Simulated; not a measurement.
# CoCl$_{2}$: single run

input.yaml:

```yaml
crystal:
  lattice:
    - [5.512548, 3.088866, -0.026982]
    - [-1.908681, 3.212127, 0.007272]
    - [-1.900991, 1.088821, 5.784051]
  atoms:
    - { symbol: Cl, position: [0.001297, 0.018892, 0.987125], spin: 0.3 }
    - { symbol: Co, position: [0.488564, 0.513699, 0.014394], spin: 1.8 }
    - { symbol: Cl, position: [0.311739, 0.096577, 0.766813] }
    - { symbol: Cl, position: [0.790299, 0.598144, 0.788362] }
    - { symbol: Cl, position: [0.206222, 0.397517, 0.225996] }
    - { symbol: Co, position: [0.691195, 0.892443, 0.222992], spin: 2.0 }
kpoints:
  mp_grids: { grid: [3, 5, 3], shift: [0.5, 0.5, 0.0] }
magnetization:
  spin_polarized: true
scf:
  occupations: { method: fermi_dirac, width: 0.044 }
  max_iter: 50
hamiltonian:
  pseudopotentials: { kind: paw }
  xc: pbe
total_charge: -2
basis:
  ecutwfc: 420
output:
  forces: true
  stress: true
  eigenvalues: true
```

Run with:

```bash
dft run input.yaml --threads 1 --pin off --max-ram 2560MiB --backend cpu --events-out ev --progress --plain --runs-dir out
```

Origin of the cell: a cell with a point defect, so it need not be a known compound.

Output:

```
Error: YAML parse error: error: line 14 column 3: unknown field `mp_grids`, expected one of mp_grid, list, band_path, initial_grid, further_shifts
  --> <input>:14:3
   |
12 |     - { symbol: Co, position: [0.691195, 0.892443, 0.222992], spin:…
13 | kpoints:
14 |   mp_grids: { grid: [3, 5, 3], shift: [0.5, 0.5, 0.0] }
   |   ^ unknown field `mp_grids`, expected one of mp_grid, list, band_path, initial_grid, further_shifts
15 | magnetization:
16 |   spin_polarized: true
   |
```

Problem. What went wrong?

Solution. It holds a misspelt key: `kpoints.mp_grid` typed as mp_grids. The input was rejected before any iteration.

The run behind this (6 atoms in its input) lasted 0.02 s of wall time on one thread (processor not recorded). The program was a development build.
